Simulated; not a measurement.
# ZrSiS (element-swapped structure): how the settings move a relaxation

Question: which choices in the input matter for ZrSiS (element-swapped structure)?

Computed with an electronic-structure code (reference: DFT r2SCAN, plane waves, PAW, scalar-relativistic, no spin polarisation, unless a step's input says otherwise).

## (1) The starting structure

The structure is tetragonal, space group P4/nmm (No. 129). The conventional cell has a = 3.506 Å, b = 3.506 Å, c = 8.087 Å, α = 90.00°, β = 90.00°, γ = 90.00°. Si (site symmetry -4m2) has 4 Si at 2.48 Å and 4 Zr at 2.72 Å as nearest neighbours. S (site symmetry 4mm) has 5 Zr at 2.66 to 2.95 Å as nearest neighbours. Zr (site symmetry 4mm) is surrounded by 5 S at 2.66 to 2.95 Å and 4 Si at 2.72 Å.

Coordinates:

```xyz
6
Lattice="3.5057 0.0000 0.0000 0.0000 3.5057 0.0000 0.0000 0.0000 8.0870" Properties=species:S:1:pos:R:3 pbc="T T T"
Si    0.0000    0.0000    0.0000
Si    1.7528    1.7528    0.0000
S     1.7528    0.0000    5.0293
S     0.0000    1.7528    3.0577
Zr    1.7528    0.0000    2.0816
Zr    0.0000    1.7528    6.0054
```

## (2) Baseline

The input, input.yaml:

```yaml
crystal:
  lattice:
    - [3.505655, 0.0, 0.0]
    - [0.0, 3.505655, 0.0]
    - [0.0, 0.0, 8.086996]
  atoms:
    - { symbol: Si, position: [0.0, 0.0, 0.0] }
    - { symbol: Si, position: [0.5, 0.5, 0.0] }
    - { symbol: S, position: [0.5, 0.0, 0.6219] }
    - { symbol: S, position: [0.0, 0.5, 0.3781] }
    - { symbol: Zr, position: [0.5, 0.0, 0.2574] }
    - { symbol: Zr, position: [0.0, 0.5, 0.7426] }
  symmetry: { tolerance: 0.0003 }
kpoints:
  mp_grid: { grid: [5, 5, 3], shift: [0, 0, 0] }
magnetization:
  spin_polarized: false
scf:
  occupations: { method: fermi_dirac, width: 0.0427 }
hamiltonian:
  pseudopotentials: { kind: paw }
  xc: r2scan
basis:
  ecutwfc: 500
output:
  forces: true
  stress: true
  eigenvalues: true
relax:
  max_steps: 40
  cell: {}
```

The run is started by

```console
$ dft run input.yaml --threads 1 --pin off --max-ram 2560MiB --backend cpu --events-out ev --progress --plain --runs-dir out
```

The log of the run, shortened:

```text
Warning: RAYON_NUM_THREADS=1 ignored (pool sized by the plan → 1); use --threads N
[...]
Pseudopotentials: kind: paw
Pseudopotential: Si, paw, valence charge 4, recommended cutoff 500 eV (meta_gga), Si.paw
Pseudopotential: S, paw, valence charge 6, recommended cutoff 500 eV (meta_gga), S.paw
Pseudopotential: Zr, paw, valence charge 12, recommended cutoff 500 eV (meta_gga), Zr.paw
Functional definition: r2SCAN
[...]
Crystal: 6 atoms, lattice volume = 99.386 Å³
Basis set: ecut = 500 eV, 2541 PW (Γ), exchange–correlation on 108×108×240 points (64 copies of the dense FFT grid, shifted against one another)
Bands: 28, of which v1, the nominal top of the filled ones, is band 22 counted from 1 (21 counted from 0)
Symmetry: 16 space group operations
Space group: P4/nmm (ITA 129), of the structure as read, at distance tolerance 1.4e-3 Å
k-points: 12 of 75
[...]
SCF iter   1: F=—  HF=-11487.540055 eV  |F-HF|=—  |Δ(HF+E_count)|=         —  Δρ=7.44e-3  dr2=5.79e-2  dr2_τ=5.50e-2  ethr=1.77e-3  ⟨swp⟩=6.6  Hψ=1683  notcnv=0
[...]
relax step   1: F+E_penalty+E_count = -11487.69662396 eV  Δ(F+E_penalty+E_count) = +0.000e0 eV  max|allowed force component| = 1.683e0 eV/Å  Δτ_max = 0.0000 Å  P = +6.447 GPa  Ω = 99.386 Å³  (8 SCF iters, dr2 threshold 1.00e-7 eV, accepted)
[...]
Free energy (F): -11487.897176 eV
[...]
E sigma→0 (E₀):  -11487.890277 eV
Entropy (-TS):   -0.013798 eV (-2.300 meV/atom)
Fermi energy:    12.775055 eV
[...]
--- Forces (eV/Å), atoms counted from 1 ---
  atom   1  Si     0.00000000     0.00000000     0.00000000
  atom   2  Si     0.00000000     0.00000000     0.00000000
  atom   3  S      0.00000000     0.00000000     0.00016476
  atom   4  S      0.00000000     0.00000000    -0.00016476
  atom   5  Zr     0.00000000     0.00000000    -0.00015003
  atom   6  Zr     0.00000000     0.00000000     0.00015003
[...]
--- Stress (GPa, compression-positive) ---
        0.003190       0.000000       0.000000
        0.000000       0.003190       0.000000
        0.000000       0.000000       0.004652
  P = ⅓ Tr σ = 0.0037 GPa (0.037 kbar)
--- Band table (eV; the first three rows and the last of 12) ---
[... band rows left out ...]
[...]
--- Relaxed structure (8 steps of the walk, 6 accepted, 1 SCFs on fresh bases) ---
  F+E_penalty+E_count = -11487.89717625 eV   max|allowed force component| = 1.648e-4 eV/Å   (the final SCF, on the basis selected at the relaxed cell)
  cell:  # Å, volume = 102.6395 Å³
    - [3.55562621983761, 7.10573631835875e-34, 0.0]
    - [7.10573631835875e-34, 3.55562621983761, 0.0]
    - [0.0, 0.0, 8.118626038007196]
  atoms:
    - { symbol: Si, position: [1.7883400404162783e-38, 1.0355438119437636e-85, -7.144543948286493e-35] }
    - { symbol: Si, position: [0.5, 0.5, 7.144543948286493e-35] }
    - { symbol: S, position: [0.5, -2.1460080484994128e-37, 0.6216066580026534] }
    - { symbol: S, position: [-8.941700202080352e-38, 0.5, 0.3783933419973466] }
    - { symbol: Zr, position: [0.5, 0.0, 0.26895889478445095] }
    - { symbol: Zr, position: [1.2518380282915914e-37, 0.5, 0.7310411052155491] }
```

Run time: 51 s. Hardware: 1 thread of Intel Xeon Platinum 8375C at 2.90GHz (Ice Lake), shared host; peak memory 0.64 GiB.

## (3) Changed: preconditioner none, dr2_threshold 1.0e-11

input.yaml: that of step 2 with these lines changed.

```diff
@@ -19,2 +19,4 @@
   occupations: { method: fermi_dirac, width: 0.0427 }
+  mixing: { preconditioner: none }
+  convergence: { dr2_threshold: 1.0e-11 }
 hamiltonian:
```

The run is started by

```console
$ dft run input.yaml --threads 1 --pin off --max-ram 2560MiB --backend cpu --events-out ev --progress --plain --runs-dir out
```

The log of the run, shortened:

```text
Warning: RAYON_NUM_THREADS=1 ignored (pool sized by the plan → 1); use --threads N
[...]
[... 5 set-up lines as earlier in the session ...]
[...]
Crystal: 6 atoms, lattice volume = 99.386 Å³
Basis set: ecut = 500 eV, 2541 PW (Γ), exchange–correlation on 108×108×240 points (64 copies of the dense FFT grid, shifted against one another)
Bands: 28, of which v1, the nominal top of the filled ones, is band 22 counted from 1 (21 counted from 0)
[... 2 set-up lines as earlier in the session ...]
k-points: 12 of 75
[...]
--- Band table (eV; the first three rows and the last of 12) ---
[... band rows left out ...]
[...]
--- Relaxed structure (8 steps of the walk, 6 accepted, 1 SCFs on fresh bases) ---
  F+E_penalty+E_count = -11487.89717633 eV   max|allowed force component| = 1.663e-4 eV/Å   (the final SCF, on the basis selected at the relaxed cell)
  cell:  # Å, volume = 102.6393 Å³
    - [3.555626368384821, 1.5486861206679328e-34, 0.0]
    - [1.5486861206679328e-34, 3.555626368384821, 0.0]
    - [0.0, 0.0, 8.118602607974452]
  atoms:
    - { symbol: Si, position: [2.0029408452662335e-36, 1.430672032333024e-37, -8.93782373978767e-21] }
    - { symbol: Si, position: [0.49999999999999994, 0.49999999999999994, -8.937823739787682e-21] }
    - { symbol: S, position: [0.49999999999999994, 5.7226881293320614e-37, 0.6216076562999954] }
    - { symbol: S, position: [-3.576680080832595e-37, 0.49999999999999994, 0.3783923437000047] }
    - { symbol: Zr, position: [0.49999999999999994, -2.8613440646660975e-37, 0.2689591380200213] }
    - { symbol: Zr, position: [-5.722688129332115e-37, 0.49999999999999994, 0.7310408619799788] }
```

It took 67 s on 1 thread of Intel Xeon Platinum 8375C at 2.90GHz (Ice Lake), shared host; peak memory 0.64 GiB.

Same state: the changed mixing and convergence setting leaves the energy within 0.5 meV/atom. Cost: 92 SCF cycles against 59.

## (4) Changed: lower_state_search standard, hubbard.sites [{species: Zr, l: d, u_eff: 1.0}], hubbard.double_counting amf

input.yaml: that of step 2 with these lines changed.

```diff
@@ -19,2 +19,3 @@
   occupations: { method: fermi_dirac, width: 0.0427 }
+  lower_state_search: standard
 hamiltonian:
@@ -22,2 +23,3 @@
   xc: r2scan
+  hubbard: { sites: [{ species: Zr, l: d, u_eff: 1.0 }], double_counting: amf }
 basis:
@@ -28,2 +30,6 @@
   eigenvalues: true
+  write_density: true
+  write_potential: true
+  elf: true
+  volumetric_format: npy
 relax:
```

The run is started by

```console
$ dft run input.yaml --threads 1 --pin off --max-ram 2560MiB --backend cpu --events-out ev --progress --plain --runs-dir out
```

The log of the run, shortened:

```text
Warning: RAYON_NUM_THREADS=1 ignored (pool sized by the plan → 1); use --threads N
Si: projections on atomic orbitals take those of the free atom [Ne] 3s2 3p2, of charge +0.00 (hamiltonian.pseudopotentials.projection_atoms); the dataset's partial waves leave at most 6.1e-8 of an orbital's norm unspanned inside its sphere
S: projections on atomic orbitals take those of the free atom [Ne] 3s2 3p4, of charge +0.00 (hamiltonian.pseudopotentials.projection_atoms); the dataset's partial waves leave at most 1.6e-7 of an orbital's norm unspanned inside its sphere
Zr: projections on atomic orbitals take those of the free atom [Ar 3d10] 4s2 4p6 4d2 5s2, of charge +0.00 (hamiltonian.pseudopotentials.projection_atoms); the dataset's partial waves leave at most 4.4e-6 of an orbital's norm unspanned inside its sphere
[...]
[... 1 set-up line as earlier in the session ...]
[...]
        0.000000       0.003366       0.000000
        0.000000       0.000000       0.002764
  P = ⅓ Tr σ = 0.0032 GPa (0.032 kbar)
--- Band table (eV; the first three rows and the last of 12) ---
[...]
--- Relaxed structure (8 steps of the walk, 6 accepted, 1 SCFs on fresh bases) ---
  F+E_penalty+E_count = -11487.91208397 eV   max|allowed force component| = 5.455e-4 eV/Å   (the final SCF, on the basis selected at the relaxed cell)
  cell:  # Å, volume = 102.6482 Å³
    - [3.556377999249888, 5.5570501976908175e-34, 0.0]
    - [5.5570501976908175e-34, 3.556377999249888, 0.0]
    - [0.0, 0.0, 8.115881575022218]
  atoms:
    - { symbol: Si, position: [2.5752096581994433e-36, 3.3978460767909324e-37, 1.1907573247144154e-34] }
    - { symbol: Si, position: [0.5, 0.5, -1.3098330571858568e-34] }
    - { symbol: S, position: [0.5, -3.040178068707662e-37, 0.621601687762736] }
    - { symbol: S, position: [-1.9314072436495784e-36, 0.5, 0.37839831223726383] }
    - { symbol: Zr, position: [0.5, -8.941700202080352e-38, 0.26887561535376897] }
    - { symbol: Zr, position: [-6.438024145498666e-37, 0.5, 0.731124384646231] }
```

Wall time 76 s (1 thread of Intel Xeon Platinum 8375C at 2.90GHz (Ice Lake), shared host); peak memory 0.67 GiB.

Changing the search for lower states and Hubbard U moves the energy by -2.5 meV/atom. The U term adds an energy of its own, so the shift says nothing about which run is better.

## (5) Changed: dr2_threshold 1.0e-11

input.yaml: that of step 2 with these lines changed.

```diff
@@ -19,2 +19,3 @@
   occupations: { method: fermi_dirac, width: 0.0427 }
+  convergence: { dr2_threshold: 1.0e-11 }
 hamiltonian:
```

The run is started by

```console
$ dft run input.yaml --threads 1 --pin off --max-ram 2560MiB --backend cpu --events-out ev --progress --plain --runs-dir out
```

The log of the run, shortened:

```text
Warning: RAYON_NUM_THREADS=1 ignored (pool sized by the plan → 1); use --threads N
[...]
[... 5 set-up lines as earlier in the session ...]
[...]
Crystal: 6 atoms, lattice volume = 99.386 Å³
Basis set: ecut = 500 eV, 2541 PW (Γ), exchange–correlation on 108×108×240 points (64 copies of the dense FFT grid, shifted against one another)
Bands: 28, of which v1, the nominal top of the filled ones, is band 22 counted from 1 (21 counted from 0)
[... 2 set-up lines as earlier in the session ...]
k-points: 12 of 75
[...]
--- Band table (eV; the first three rows and the last of 12) ---
[... band rows left out ...]
[...]
--- Relaxed structure (8 steps of the walk, 6 accepted, 1 SCFs on fresh bases) ---
  F+E_penalty+E_count = -11487.89717633 eV   max|allowed force component| = 1.686e-4 eV/Å   (the final SCF, on the basis selected at the relaxed cell)
  cell:  # Å, volume = 102.6393 Å³
    - [3.5556263879752015, -2.732975507061058e-35, 0.0]
    - [-2.732975507061058e-35, 3.5556263879752015, 0.0]
    - [0.0, 0.0, 8.118602437660554]
  atoms:
    - { symbol: Si, position: [1.7168064387996284e-36, 3.5766800808325593e-38, 4.7630292988576623e-35] }
    - { symbol: Si, position: [0.49999999999999994, 0.49999999999999994, 4.7630292988576623e-35] }
    - { symbol: S, position: [0.49999999999999994, 8.941700202081404e-37, 0.6216076494319767] }
    - { symbol: S, position: [-3.648213682449211e-36, 0.49999999999999994, 0.37839235056802345] }
    - { symbol: Zr, position: [0.49999999999999994, -3.934348088915811e-37, 0.26895914317136166] }
    - { symbol: Zr, position: [8.584032193998146e-37, 0.49999999999999994, 0.7310408568286384] }
```

It took 66 s on 1 thread of Intel Xeon Platinum 8375C at 2.90GHz (Ice Lake), shared host; peak memory 0.63 GiB.

The changed convergence setting doesn't alter the result here (within 0.5 meV/atom). Cost: 80 SCF cycles against 59.

## (6) Changed: hubbard.sites [{species: Zr, l: d, u_eff: 2.0}], hubbard.double_counting fll

input.yaml: that of step 2 with these lines changed.

```diff
@@ -22,2 +22,3 @@
   xc: r2scan
+  hubbard: { sites: [{ species: Zr, l: d, u_eff: 2.0 }], double_counting: fll }
 basis:
@@ -28,2 +29,6 @@
   eigenvalues: true
+  write_density: true
+  write_potential: true
+  elf: true
+  volumetric_format: npy
 relax:
```

The run is started by

```console
$ dft run input.yaml --threads 1 --pin off --max-ram 2560MiB --backend cpu --events-out ev --progress --plain --runs-dir out
```

The log of the run, shortened:

```text
Warning: RAYON_NUM_THREADS=1 ignored (pool sized by the plan → 1); use --threads N
Si: projections on atomic orbitals take those of the free atom [Ne] 3s2 3p2, of charge +0.00 (hamiltonian.pseudopotentials.projection_atoms); the dataset's partial waves leave at most 6.1e-8 of an orbital's norm unspanned inside its sphere
S: projections on atomic orbitals take those of the free atom [Ne] 3s2 3p4, of charge +0.00 (hamiltonian.pseudopotentials.projection_atoms); the dataset's partial waves leave at most 1.6e-7 of an orbital's norm unspanned inside its sphere
Zr: projections on atomic orbitals take those of the free atom [Ar 3d10] 4s2 4p6 4d2 5s2, of charge +0.00 (hamiltonian.pseudopotentials.projection_atoms); the dataset's partial waves leave at most 4.4e-6 of an orbital's norm unspanned inside its sphere
[...]
[... 1 set-up line as earlier in the session ...]
[...]
        0.000000       0.000000       0.005950
  P = ⅓ Tr σ = 0.0121 GPa (0.121 kbar)
--- Band table (eV; the first three rows and the last of 12) ---
[... band rows left out ...]
[...]
Occupation matrices written to <dir>
--- Relaxed structure (7 steps of the walk, 5 accepted, 1 SCFs on fresh bases) ---
  F+E_penalty+E_count = -11483.76412179 eV   max|allowed force component| = 3.457e-3 eV/Å   (the final SCF, on the basis selected at the relaxed cell)
  cell:  # Å, volume = 104.1170 Å³
    - [3.5713138929815393, 0.0, 0.0]
    - [4.554959178435097e-36, 3.571313892981539, 0.0]
    - [0.0, 0.0, 8.163294529371706]
  atoms:
    - { symbol: Si, position: [2.1388546883378705e-35, -3.57668008083256e-37, 2.860103596732013e-19] }
    - { symbol: Si, position: [0.5, 0.5, 2.860103596732014e-19] }
    - { symbol: S, position: [0.5, 1.78834004041628e-36, 0.6215608394055943] }
    - { symbol: S, position: [-2.024400925751229e-35, 0.5, 0.37843916059440585] }
    - { symbol: Zr, position: [0.5, -7.868696177831631e-37, 0.2680574189796851] }
    - { symbol: Zr, position: [-4.363549698615722e-36, 0.5, 0.7319425810203152] }
```

It took 54 s on 1 thread of Intel Xeon Platinum 8375C at 2.90GHz (Ice Lake), shared host; peak memory 0.68 GiB.

Changing the Hubbard U moves the energy by +688.8 meV/atom, and the final volume goes from 102.64 to 104.12 Å³. The U term adds an energy of its own, so the shift says nothing about which run is better.

## (7) Comparison

```
                                                                                                         run     ending                                          energy change  pressure (GPa)  gap (eV)  force (eV/Å)  cycles  time
                                                                                                   reference  converged                                                      0             0.0      0.00          0.00      59  51 s
                                                               1: preconditioner none, dr2_threshold 1.0e-11  converged                                           0.0 meV/atom             0.0      0.00          0.00      92  67 s
2: lower_state_search standard, hubbard.sites [{species: Zr, l: d, u_eff: 1.0}], hubbard.double_counting amf  converged    -2.5 meV/atom (U changed: no physical gain or loss)             0.0      0.00          0.00      66  76 s
                                                                                    3: dr2_threshold 1.0e-11  converged                                           0.0 meV/atom             0.0      0.00          0.00      80  66 s
                             4: hubbard.sites [{species: Zr, l: d, u_eff: 2.0}], hubbard.double_counting fll  converged  +688.8 meV/atom (U changed: no physical gain or loss)             0.0      0.00          0.00      54  54 s
```

Times don't compare one to one where runs were asked for different outputs or read a saved state (see the inputs); cycles may leave out searches for a lower state.

What this shows: Of the converged runs whose energies compare with the reference's, none moves it noticeably. A changed U is a change of model: its shifts are not errors of convergence.

The reference is no final answer either: its mesh is coarse for a cell with so small a gap or none.
